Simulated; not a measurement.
# O started on an As site in zincblende AlAs, 64 atoms, charge 0

Theory: DFT, PBEsol, PAW, plane waves.

Command:

```sh
dft run in.yaml --threads 8 --pin off --max-ram 118750MiB --runs-dir r --events-out ev --progress --plain --backend cuda --devices 0, --max-vram 170GiB
```

The input less its lattice and atoms (starting moments on atoms near the defect: 1 μB in all):

```yaml
crystal:
  symmetry: { detect: false }
kpoints:
  mp_grid: { grid: [1, 1, 1], shift: [0.25, 0.25, 0.25] }
hamiltonian:
  xc: pbesol
magnetization:
  spin_polarized: true
scf:
  occupations: { method: fermi_dirac, width: 0.01 }
relax:
  f_tol: 0.03
  max_steps: 80
  escape_saddle: false
  adjacent_minimum: "off"
output:
  forces: true
  eigenvalues: true
  populations: true
```

Start:

```
Al As O
1.0
    11.34820    0.00000    0.00000
     0.00000   11.34820    0.00000
     0.00000    0.00000   11.34820
Al As O
32 31 1
Direct
  0.99671 0.99950 0.00095
  0.99722 0.00050 0.50219
  0.00112 0.50117 0.00233
  0.00137 0.49867 0.49875
  0.50160 0.99822 0.99815
  0.50188 0.99937 0.49898
  0.50310 0.50243 0.00065
  0.49865 0.49715 0.50073
  0.25023 0.24929 0.00436
  0.25159 0.24766 0.50080
  0.24834 0.74890 0.00102
  0.24469 0.74984 0.50080
  0.74789 0.24658 0.00051
  0.74845 0.24872 0.50261
  0.75240 0.75354 0.99803
  0.74919 0.75020 0.49945
  0.24942 0.99985 0.24901
  0.24709 0.99978 0.74991
  0.25386 0.49765 0.24700
  0.25104 0.50438 0.74977
  0.75289 0.99925 0.25157
  0.74509 0.99770 0.74918
  0.75545 0.50135 0.25204
  0.75207 0.50037 0.75272
  0.99923 0.24889 0.25129
  0.99980 0.24899 0.74859
  0.00139 0.74823 0.24981
  0.00190 0.74574 0.74895
  0.49904 0.24877 0.25299
  0.49804 0.24734 0.75113
  0.50090 0.74621 0.25032
  0.50361 0.75062 0.75292
  0.12384 0.12535 0.12679
  0.12508 0.12486 0.62453
  0.12557 0.62330 0.12587
  0.12335 0.62424 0.62525
  0.62548 0.12394 0.12407
  0.62688 0.12341 0.62527
  0.62614 0.62240 0.12832
  0.37522 0.37231 0.12303
  0.37494 0.37436 0.62502
  0.37368 0.87539 0.12492
  0.37495 0.87504 0.62214
  0.87683 0.37797 0.12594
  0.87578 0.37599 0.62429
  0.87503 0.87534 0.12795
  0.87476 0.87396 0.62056
  0.37530 0.12376 0.37918
  0.37645 0.12606 0.87488
  0.37762 0.62764 0.37610
  0.37241 0.62299 0.87556
  0.87674 0.12424 0.37576
  0.87766 0.12446 0.87539
  0.87564 0.62372 0.37692
  0.87498 0.62598 0.87567
  0.12384 0.37497 0.37521
  0.12571 0.37256 0.87417
  0.12664 0.87440 0.37660
  0.12440 0.87410 0.87651
  0.62403 0.37746 0.37665
  0.62942 0.37331 0.87224
  0.62448 0.87657 0.37424
  0.62730 0.87482 0.87501
  0.62564 0.62625 0.62793
```

Steps:

| step | energy less the first (eV) | largest force component (eV/Å) |
| --- | --- | --- |
| start | 0.000 | 1.331 |
| 1 | -1.470 | 0.702 |
| 2 | -1.931 | 0.260 |
| 3 | -1.985 | 0.073 |
| 4 | -1.988 | 0.042 |
| 5 | -1.989 | 0.036 |
| 6 | -1.989 | 0.018 |

A structure on the way, about -1.93 eV from the start:

```xyz
64
Lattice="11.3482 0.0000 0.0000 0.0000 11.3482 0.0000 0.0000 0.0000 11.3482" Properties=species:S:1:pos:R:3 pbc="T T T"
Al    0.0040   11.3413    0.0031
Al   11.3272   11.3198    5.6882
Al   11.3275    5.6787   11.3289
Al   11.3407    5.6669    5.6786
Al    5.6902   11.3208   11.3272
Al    5.6798   11.3292    5.6795
Al    5.6823    5.6679   11.3417
Al    5.8403    5.8353    5.8446
Al    2.8377    2.8329    0.0047
Al    2.8610    2.8534    5.6821
Al    2.8648    8.4982   11.3237
Al    2.8457    8.5088    5.6806
Al    8.5047    2.8541   11.3276
Al    8.5136    2.8395    5.6859
Al    8.5169    8.5091   11.3441
Al    8.3369    8.3318    5.8412
Al    2.8435   11.3408    2.8413
Al    2.8714   11.3140    8.5051
Al    2.8669    5.6709    2.8639
Al    2.8484    5.6692    8.5195
Al    8.5095   11.3168    2.8688
Al    8.5189   11.3299    8.5147
Al    8.5197    5.6710    2.8511
Al    8.3429    5.8351    8.3451
Al    0.0016    2.8334    2.8427
Al   11.3236    2.8573    8.5085
Al   11.3270    8.4945    2.8703
Al   11.3415    8.5069    8.5132
Al    5.6810    2.8567    2.8707
Al    5.6774    2.8395    8.5185
Al    5.6777    8.5065    2.8466
Al    5.8471    8.3216    8.3360
As    1.4225    1.4130    1.4267
As    1.4255    1.4158    7.1021
As    1.4271    7.0905    1.4276
As    1.4215    7.0865    7.0976
As    7.0994    1.4173    1.4320
As    7.0959    1.4099    7.1018
As    7.0992    7.0883    1.4234
As    4.2658    4.2527    1.4241
As    4.3137    4.3058    7.0934
As    4.2646    9.9224    1.4162
As    4.3202    9.8632    7.1022
As    9.9300    4.2547    1.4209
As    9.8757    4.3101    7.1058
As    9.9345    9.9213    1.4294
As    9.8746    9.8638    7.0851
As    4.2647    1.4139    4.2683
As    4.2634    1.4120    9.9343
As    4.3138    7.0855    4.3168
As    4.3173    7.0921    9.8796
As    9.9297    1.4136    4.2687
As    9.9297    1.4151    9.9331
As    9.8770    7.0950    4.3212
As    9.8769    7.0852    9.8782
As    1.4241    4.2553    4.2642
As    1.4173    4.2553    9.9325
As    1.4189    9.9237    4.2650
As    1.4257    9.9220    9.9280
As    7.0942    4.3113    4.3226
As    7.1061    4.3055    9.8767
As    7.1026    9.8669    4.3143
As    7.0923    9.8648    9.8742
O     7.0816    7.0879    7.1095
```

End:

```xyz
64
Lattice="11.3482 0.0000 0.0000 0.0000 11.3482 0.0000 0.0000 0.0000 11.3482" Properties=species:S:1:pos:R:3 pbc="T T T"
Al    0.0038   11.3429    0.0046
Al   11.3233   11.3144    5.6851
Al   11.3230    5.6741   11.3249
Al   11.3371    5.6727    5.6835
Al    5.6841   11.3119   11.3236
Al    5.6812   11.3279    5.6831
Al    5.6818    5.6724   11.3392
Al    5.8809    5.8736    5.8868
Al    2.8429    2.8333    0.0067
Al    2.8742    2.8651    5.6858
Al    2.8702    8.5000   11.3217
Al    2.8527    8.5068    5.6838
Al    8.5096    2.8593   11.3230
Al    8.5151    2.8437    5.6844
Al    8.5122    8.5031   11.3318
Al    8.3085    8.3010    5.8630
Al    2.8428   11.3439    2.8438
Al    2.8695   11.3107    8.5100
Al    2.8746    5.6753    2.8762
Al    2.8523    5.6734    8.5175
Al    8.5095   11.3128    2.8694
Al    8.5109   11.3217    8.5136
Al    8.5154    5.6738    2.8547
Al    8.3039    5.8539    8.3086
Al    0.0052    2.8335    2.8445
Al   11.3213    2.8595    8.5102
Al   11.3226    8.5000    2.8693
Al   11.3311    8.5016    8.5134
Al    5.6854    2.8653    2.8765
Al    5.6820    2.8425    8.5172
Al    5.6831    8.5050    2.8542
Al    5.8669    8.2902    8.3020
As    1.4240    1.4148    1.4256
As    1.4281    1.4177    7.0994
As    1.4283    7.0887    1.4280
As    1.4226    7.0896    7.0999
As    7.0978    1.4177    1.4279
As    7.0985    1.4130    7.1000
As    7.0994    7.0894    1.4235
As    4.2690    4.2592    1.4264
As    4.3357    4.3266    7.0934
As    4.2658    9.9184    1.4245
As    4.3300    9.8552    7.1105
As    9.9281    4.2562    1.4247
As    9.8656    4.3196    7.1107
As    9.9273    9.9178    1.4221
As    9.8622    9.8529    7.0789
As    4.2686    1.4153    4.2700
As    4.2652    1.4123    9.9300
As    4.3368    7.0816    4.3388
As    4.3296    7.0995    9.8666
As    9.9281    1.4135    4.2671
As    9.9268    1.4117    9.9280
As    9.8671    7.1004    4.3292
As    9.8604    7.0666    9.8623
As    1.4241    4.2598    4.2704
As    1.4224    4.2557    9.9299
As    1.4227    9.9194    4.2666
As    1.4211    9.9172    9.9280
As    7.0907    4.3290    4.3399
As    7.1084    4.3179    9.8685
As    7.1089    9.8583    4.3283
As    7.0756    9.8489    9.8598
O     7.0612    7.0629    7.0823
```

The calculation finished and met its thresholds.

Time: 7.8 s of wall time on one NVIDIA GB200 with 8 processor threads, on a host shared with other runs; peak host memory 2.1 GiB.

Problem. How much energy did the relaxation gain, and which atom moved most?

Solution. 1.99 eV in 6 steps, from a start with small random displacements; atom 8 (Al) moved 0.38 Å, the median atom 0.05 Å (drift of the whole cell removed).

The moment started at 1 μB and ended at 1.0 μB; no other spin state is shown. The program warned that the state may not be the lowest. The one k point has no symmetry partners, which can distort the end along one axis.
